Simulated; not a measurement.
## BaCuBrO$_{2}$, a cell with a point defect

```xyz
10
Lattice="0.0365 5.4379 -0.0474 5.6470 0.0365 -0.0152 2.8617 2.7995 -7.3714" Properties=species:S:1:pos:R:3 pbc="T T T"
Ba    2.9012    2.7761   -1.9906
Ba    5.7032    5.5712   -5.4160
Cu    2.7236    5.3737   -0.0806
Cu    5.5773    5.4829   -0.1308
Br    3.0733    5.5880   -3.7624
Br    5.6448    2.7277   -3.6448
O     1.3926    1.3995   -0.0589
O     7.0441    4.1285   -7.3079
O     7.1452    6.9199   -7.4005
O     1.3939    4.0745   -0.1343
```

Method: PBE, with U_eff = 5.85 eV on Cu d (all-electron-ortho-atomic projectors), collinear spin; PAW, plane waves to 420 eV, 4×4×3 (shifted by 0, 0, 0.5 steps) mesh, fermi-dirac occupations (width 0.1 eV), atoms fixed.

The state carries no moments; the state need not be the lowest.

Q: What do density and ELF say about some of the short contacts?

A: Cu–O at 1.86 Å: least valence density 0.84 e/Å³ and ELF 0.29 there. Ba–O at 2.72 Å: least valence density 0.21 e/Å³ and ELF 0.11 there, a closed-shell (ionic or weak) contact. Ba–Br at 3.11 Å: least valence density 0.19 e/Å³ and ELF 0.14 there, a closed-shell (ionic or weak) contact. These are pseudo-fields; inside the PAW spheres they differ from the all-electron ones.

Q: Is there a gap, and of what kind?

A: The gap on the k mesh is 0.56 eV; the mesh may miss the band edges, so the true gap of this level can be smaller.

Q: Is the cell too large or too small?

A: The pressure is -1.8 GPa (compression positive), so with the atoms held at these fractions the cell would first shrink; the forces are large, so a full relaxation may end otherwise. The principal stresses -4.9, -2.0, 1.6 GPa differ, so its shape would change too.

Q: Which element gives electrons and which takes them?

A: Bader charges in e: Ba +1.56, Cu +0.93 to +1.09, Br -0.75, O -0.91. In the mean Ba gives up most and O takes most.

Q: Where is the largest force?

A: The largest is on O7: 2.27 eV/Å, components (-0.13, -2.26, -0.03). It makes 45° with the line to a nearest neighbour, Cu3 at 1.95 Å, pointing towards it.

Q: What is the character of the valence top and the conduction bottom?

A: Within 0.7 eV of the edges, the states project mainly on O p (75 %) and Br p (16 %) below the gap and on O p (65 %) and Cu d (30 %) above it.

Origin: a cell with a point defect, so it need not be a known compound. Caveats: an odd or shifted mesh can miss the band edges, so this level's true gap may be smaller; atoms or cell far from equilibrium.

The run behind this (10 atoms in its input) needed 2.7 min of wall time on 2 threads (processor not recorded). The program was a development build.
